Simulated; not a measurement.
**What a trial cell of CaZn2 relaxes into**

Theory: DFT PBE, scalar-relativistic, plane waves, PAW.

The start puts CaZn2 on the CaC2 structure type (I4/mmm, No. 139), with Zn in place of C, at a guessed volume.

Input of the last, converged step (default PAW datasets):

```yaml
crystal:
  lattice:
    - [-1.7281426033, 1.7281426033, 5.3424318958]
    - [1.7281426033, -1.7281426033, 5.3424318958]
    - [1.7281426033, 1.7281426033, -5.3424318958]
  atoms:
    - { symbol: Ca, position: [0.0, 0.0, 0.0] }
    - { symbol: Zn, position: [0.6939064235, 0.6939064235, 0.0] }
    - { symbol: Zn, position: [0.3060935765, 0.3060935765, 0.0] }
basis:
  ecutwfc: 420
kpoints:
  mp_grid: { grid: [18, 18, 18] }
hamiltonian:
  xc: pbe
scf:
  occupations: { method: gaussian, width: 0.1 }
output:
  forces: true
  stress: true
  eigenvalues: true
relax:
  adjacent_minimum: "off"
  f_tol: 0.01
  max_steps: 80
  cell: { stress_tol: 0.05 }
```

Launched as:

```bash
dft run input.yaml --threads 1 --pin off --max-ram 2560MiB --backend cpu --events-out ev --progress --plain --runs-dir out
```

Time: 100 s on 1 thread of Arm Neoverse V2, on a shared host, peak memory 0.76 GiB.

End of the output:

```
SCF converged after 5 iterations
Free energy (F): -8455.450921 eV
Harris-Foulkes:  -8455.450921 eV  (|F-HF|=9.64e-11)
Internal energy: -8455.443636 eV  (E = F + TS)
E sigma→0 (E₀):  -8455.447279 eV
Entropy (-TS):   -0.007284 eV (-2.428 meV/atom)
Fermi energy:    8.499660 eV
--- Per-component energies (eV) ---
  E_band       = -87.877430
  E_kinetic    = 539.400838
  E_local      = -4256.324062  (includes V_loc(G=0)·N_el)
  E_nonlocal   = 1283.491112
  E_hartree    = 1733.566950
  E_xc         = -412.099892
  E_vxc        = -275.487419  (∫ρ·V_xc dr)
  E_paw        = -4506.727854  (= ΣΔE_a)
  E_vpaw       = -846.091076  (= ΣTr[D̂ρ^β])
  E_aug_tail   = -0.000735  (compensation charges beyond the density's cutoff)
  E_ewald      = -2836.749994
  E_smearing   = -0.007284  (= −TS)
  E_closure    =  0.000000  (closes the sum)
  Σ components = -8455.450921   (vs F -8455.450921, Δ=0.00e0)
--- Forces (eV/Å), atoms counted from 1 ---
  atom   1  Ca     0.00000000     0.00000000     0.00000000
  atom   2  Zn     0.00000000     0.00000000     0.00041051
  atom   3  Zn     0.00000000     0.00000000    -0.00041051
  max |Σ_I F_I| component: 3.47e-18 eV/Å
--- Stress (GPa, compression-positive) ---
       -0.000408       0.000000       0.000000
        0.000000      -0.000408       0.000000
        0.000000       0.000000      -0.019190
  P = ⅓ Tr σ = -0.0067 GPa (-0.067 kbar)
--- Relaxed structure (3 steps of the walk, 3 accepted, 1 SCFs on fresh bases) ---
  F+E_penalty+E_count = -8455.45092087 eV   max|allowed force component| = 4.105e-4 eV/Å   (the final SCF, on the basis selected at the relaxed cell)
  cell:  # Å, volume = 63.8275 Å³
    - [-1.729087, 1.729087, 5.337203]
    - [1.729087, -1.729087, 5.337203]
    - [1.729087, 1.729087, -5.337203]
  atoms:
    - { symbol: Ca, position: [0.000000, 0.000000, 0.000000] }
    - { symbol: Zn, position: [0.693059, 0.693059, 0.000000] }
    - { symbol: Zn, position: [0.306941, 0.306941, 0.000000] }
```

Total energies depend on the potentials used, so only differences within one code and one set of settings carry meaning.

The result has space group I4/mmm (No. 139). Ca has 10 Zn at 3.20–3.28 Å and 4 Ca at 3.46 Å; Zn is coordinated by 4 Zn at 2.73 Å, 5 Ca at 3.20–3.28 Å and 4 Zn at 3.46 Å.

Against the elements it lies at -0.18 eV/atom. Energies over the elements count from the elements' standard structures at the same level, with no empirical corrections.

The k mesh leaves about 4 meV/atom of noise in metals.

Symmetry constrained the relaxation, so the result can be a saddle point.